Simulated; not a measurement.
# Lattice dynamics at Γ of BeSe (NiAs type)

Perturbation theory with PBEsol on the PBEsol cell, ground state and force constants on a 9×9×4 mesh. Spin-unpolarised throughout. Whether this structure exists isn't addressed.

It is hexagonal, P6_3/mmc (No. 194); a = 3.482 Å, c = 5.498 Å in the conventional setting, 14.44 Å³ an atom. Around Be lie 6 Se at 2.44 Å; around Se lie 6 Be at 2.44 Å.

```
CELL_PARAMETERS angstrom
3.48246 0.00000 0.00000
-1.74123 3.01590 0.00000
0.00000 0.00000 5.49834
ATOMIC_POSITIONS crystal
Be 0.00000 0.00000 0.00000
Be 0.00000 0.00000 0.50000
Se 0.33333 0.66667 0.25000
Se 0.66667 0.33333 0.75000
```

Optical modes without the longitudinal term (negative means imaginary):
```json
{"ω (cm⁻¹)": "-172", "degeneracy": "1", "IR intensity, summed over the level ((D/Å)²/amu)": "53.48"}
{"ω (cm⁻¹)": "43", "degeneracy": "2", "IR intensity, summed over the level ((D/Å)²/amu)": "0.00"}
{"ω (cm⁻¹)": "154", "degeneracy": "2", "IR intensity, summed over the level ((D/Å)²/amu)": "0.00"}
{"ω (cm⁻¹)": "206", "degeneracy": "1", "IR intensity, summed over the level ((D/Å)²/amu)": "0.00"}
{"ω (cm⁻¹)": "240", "degeneracy": "2", "IR intensity, summed over the level ((D/Å)²/amu)": "90.92"}
{"ω (cm⁻¹)": "515", "degeneracy": "1", "IR intensity, summed over the level ((D/Å)²/amu)": "0.00"}
```

One optical level at Γ is imaginary (172i cm⁻¹, printed negative): the cell isn't a minimum and would distort. The program warns that the force constants, and all that is formed from them, aren't settled on this k mesh. Of the real levels 1 is infrared active, the strongest at 240 cm⁻¹.

The clamped-ion dielectric constant comes out as 11.42 along x and y, 12.71 along z. Born charges, averaged over directions: Be +2.90, Se -2.90 e.

For comparison, on the r2SCAN cell the mean ε∞ is 10.12 with r2SCAN (ground state on 9×9×4; least gap 0.76 eV in its run on 12×12×6 and the special points), 11.74 with PBE (ground state on 9×9×4; least gap 0.46 eV in its run on 12×12×6 and the special points).

Spin-orbit coupling is left out.

Cost: 8 timed runs behind this took 4.5 s to 3.5 min of wall time each (median 17 s), on 2 threads of Arm Neoverse V1. For example: PBE band structure (4 atoms), 4.5 s; r2SCAN single point (4 atoms), 9.3 s; PBEsol relaxation (4 atoms), 12 s; PBE relaxation (4 atoms), 16 s; r2SCAN relaxation (4 atoms), 19 s; PBEsol phonon run, 1.8 min. Launch command: `dft run input.yaml --threads 2 --pin off --max-ram 2211MiB --backend cpu --events-out ev --progress --plain --runs-dir out`. The times give a sense of scale, and aren't a controlled comparison. The hosts were shared with other jobs. The program was a development build.
